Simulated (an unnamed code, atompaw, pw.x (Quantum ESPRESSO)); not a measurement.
# platinum: does the PAW (atompaw) potential hold in the solid?

| Property | Result |
| --- | --- |
| Element | platinum |
| Generator | atompaw 4.2.0.5 |
| Type | PAW |
| Functional | PBEsol |
| Relativity | scalar-relativistic |
| Frozen core | [Kr] 4d10 4f14 |
| Valence charge | 18 |
| Reference configuration | 5s2 5p6 5d9 6s1 6p0 |
| Partial waves | 5s (bound): rc 1.35 bohr; 6s (bound): rc 2.40 bohr; 5p (bound): rc 1.55 bohr; 6p (bound, empty): rc 2.40 bohr; 5d (bound): rc 2.40 bohr; 5d channel at 0.6 Ry: rc 2.40 bohr |
| Local potential | troulliermartins scheme with l = 3 at 0 Ry, radius 2.25 bohr |
| Core correction | smooth core density matched at 2.05 bohr |
| Augmentation charge | besselshape compensation charge, radius 1.85 bohr; PAW radius 2.40 bohr; waves and projectors: custom rrkj vanderbiltortho |

Atomic tests: cutoffs needed: 35 Ry and 70 Ry (the cutoffs (Ry, on a coarse ladder) from which the occupation-weighted sum of valence levels, in a spherical-Bessel basis at the reference potential, stays within 10 and 1 mRy of its value at 400 Ry); ghost test: no extra level below or beside the all-electron valence levels (s, p, d, f tested) (spherical-Bessel basis up to 400 Ry, 20 bohr box); lowest eigenvalue of the overlap operator: 0.03 (d channel).

Crystal test: bcc Pt in pw.x 7.5, no spin, 15³ k-points, Fermi–Dirac smearing 0.01 Ry, cutoffs 85/850 Ry. The reference is all-electron LAPW (unnamed code) with the same functional, mesh and smearing; V0 and B0 come from Birch–Murnaghan fits to the pressures at five volumes. Errors are pseudo minus all-electron; Δ is the rms difference of the E(V) curves that follow from these fits, minima aligned, over ±6 % about the mean V0. Mesh and smearing are coarse, so the numbers serve the comparison and aren't converged zero-temperature values; the lattice is a test structure that the element need not adopt.

```csv
V (Å³/atom),P all-electron (GPa),P pseudo (GPa)
14.538,14.14,8.77
14.920,5.68,0.91
15.303,-1.52,-5.82
15.686,-7.65,-11.52
16.068,-12.86,-16.39
```

All-electron: a0 = 3.122 Å (V0 = 15.22 Å³/atom), B0 = 273.8 GPa.

Pseudopotential: mean pressure error (GPa): -4.37; a0 (Å): 3.105; a0 error (%): -0.55; B0 error (%): +1.7; Δ (meV/atom): 15.2. This is a poor potential for the solid.

**Question.** At the middle volume, how do free energy and pressure move when the wave cutoff is lowered (ecutrho held at 850 Ry)?

**Answer.**

```
cutoff (Ry)  shift of F (meV/atom)  shift of P (GPa)
         38                  +89.2             -0.23
         51                  +39.8             -1.52
         68                   +2.8             +0.08
```

The run at the middle volume (120 k-points, 8 iterations) took about 48 s on one core of a shared host (Intel(R) Xeon(R) Platinum 8259CL CPU @ 2.50GHz, 96 threads, 755 GiB, load 50).
